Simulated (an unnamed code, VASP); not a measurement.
**One calculation of Ni, two programs**

INCAR

```
PREC     = Accurate       # precision mode
ENCUT    = 520            # plane-wave cutoff, eV
EDIFF    = 1E-6           # SCF threshold, eV
ISMEAR   = -1             # smearing method
SIGMA    = 0.1            # smearing width, eV
LREAL    = False          # projectors in reciprocal space
LASPH    = True           # aspherical terms in the spheres
NELM     = 80             # most SCF steps
ALGO     = Normal         # electronic algorithm
ISIF     = 2              # what is computed and relaxed
LWAVE    = False          # write WAVECAR
LCHARG   = True           # write CHGCAR
GGA      = PS             # functional
LELF     = True           # ELF
LVHAR    = True         
NBANDS   = 11             # bands
```

File KPOINTS:

```
regular mesh
0
Gamma
  18 18 18
```

File POSCAR:

```
Ni
1.0
   -1.3756716208      1.3756716208      1.3756716208
    1.3756716208     -1.3756716208      1.3756716208
    1.3756716208      1.3756716208     -1.3756716208
Ni
1
Direct
    0.0000000000      0.0000000000      0.0000000000
```

Input for the unnamed code:

```yaml
crystal:
  lattice:
    - [-1.3756716208, 1.3756716208, 1.3756716208]
    - [1.3756716208, -1.3756716208, 1.3756716208]
    - [1.3756716208, 1.3756716208, -1.3756716208]
  atoms:
    - { symbol: Ni, position: [0.0, 0.0, 0.0] }
hamiltonian:
  xc: pbesol
  pseudopotentials:
    kind: paw
    paw:
      Ni: "pseudopotentials/Ni.paw"
basis:
  ecutwfc: 420
  fft_grid_basis: typed
kpoints:
  mp_grid: { grid: [18, 18, 18], shift: [0, 0, 0] }
magnetization:
  spin_polarized: false
scf:
  occupations: { method: fermi_dirac, width: 0.1 }
  lower_state_search: "off"
output:
  stress: true
```

Alike in both runs: task single point; functional PBEsol; k mesh 18 × 18 × 18; occupations fermi-dirac, width 0.1 eV; no spin polarisation.

```csv
,VASP,unnamed code
version,VASP 6.6.1,unnamed code
potentials or method,"VASP PAW PBE potentials, release 64 (Ni)","plane waves (420 eV) with PAW, scalar-relativistic"
plane-wave cutoff (eV),520,420
valence electrons in the cell,10,18
```

```tsv
	VASP	unnamed code	unnamed code less VASP
pressure (GPa)	-0.1	-0.1	+0.01
```

The two sets of potentials don't hold the same shells in valence. The unnamed code warned: «pseudo_functional_mismatch».

Caveats: the PAW data sets were made with another functional, which shifts forces and pressure a little (VASP); the run has no spin polarisation. Spin polarisation is off, so any magnetic state and its effect on volume and gap are missing.
